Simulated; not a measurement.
Level of theory: DFT PBE, scalar-relativistic, plane waves, PAW. Cutoff 420 eV, Γ-centred meshes of about 0.25 Å⁻¹ or finer for metals and 0.3 Å⁻¹ for insulators (2π included), Gaussian smearing. No spin polarisation.

This relaxed Ga6GeTe cell comes from a structure search over trial cells.

```xyz
8
Lattice="3.3212 1.9175 4.5352 -3.3212 1.9175 4.5352 0.0000 -3.8350 4.5352" Properties=species:S:1:pos:R:3 pbc="T T T"
Ga    0.6598    1.4682   10.1571
Ga    0.9416   -1.3056   10.1571
Ga   -1.6015   -0.1627   10.1571
Ga   -0.9416    1.3056    3.4484
Ga    1.6015    0.1627    3.4484
Ga   -0.6598   -1.4682    3.4484
Ge    0.0000    0.0000    0.0000
Te    0.0000    0.0000    6.8028
```

Wave vectors count in units of this cell's reciprocal vectors.

**Question.** Is it a true minimum?

**Answer.** No. The phonons at Γ go imaginary, to 15i cm⁻¹ at q = (0.00, 0.00, 0.00). (Phonon run: 6×6×6 k mesh, Gaussian smearing of 0.10 eV.) With atoms moved at random and symmetry off, it falls by 32 meV/atom into P1 (No. 1). Conventional cell: a = 5.271 Å, b = 6.299 Å, c = 6.492 Å, α = 92.1°, β = 112.4°, γ = 114.7°. Ga on its first site is surrounded by 1 Ge at 2.63 Å, 3 Ga at 2.68–2.83 Å and 1 Te at 2.97 Å; Ga on its second site has 2 Ga at 2.59–2.63 Å, 1 Ga at 2.83 Å, 2 Ge at 2.94–2.95 Å, 1 Ga at 3.13 Å and 1 Te at 3.24 Å; around Ge lie 4 Ga at 2.63–2.70 Å and 4 Ga at 2.94–2.95 Å; around Te lie 6 Ga at 2.97–3.02 Å and 2 Ga at 3.23–3.24 Å; 4 more sites not described.

```
Ga Ge Te
1.0
     5.27144    0.00000    0.00000
    -2.63243    5.72217    0.00000
    -2.47378   -1.40428    5.83593
Ga Ge Te
6 1 1
Direct
  0.22710 0.45509 0.98352
  0.56012 0.94960 0.20303
  0.66384 0.76275 0.55591
  0.41946 0.04935 0.79636
  0.34728 0.23799 0.44362
  0.78770 0.54480 0.01720
  0.98887 0.00001 0.99980
  0.00563 0.50042 0.50056
```

These runs have no spin–orbit coupling, which can matter for Te. Phonons of metals hang on the k mesh and the smearing.

Wall-clock times, where recorded: PBE cell relaxation (2 runs, 8 atoms), 3.4 to 4.5 min each on 1 to 4 threads; PBE phonon run, 7.5 min on 3 threads. They ran on Arm Neoverse V2. Launch command of the longest: `dft run input.yaml --threads 3 --pin off --max-ram 7680MiB --backend cpu --events-out ev --progress --plain --runs-dir out`. This isn't a like-for-like benchmark. The hosts were shared with other jobs. The program was a development build.
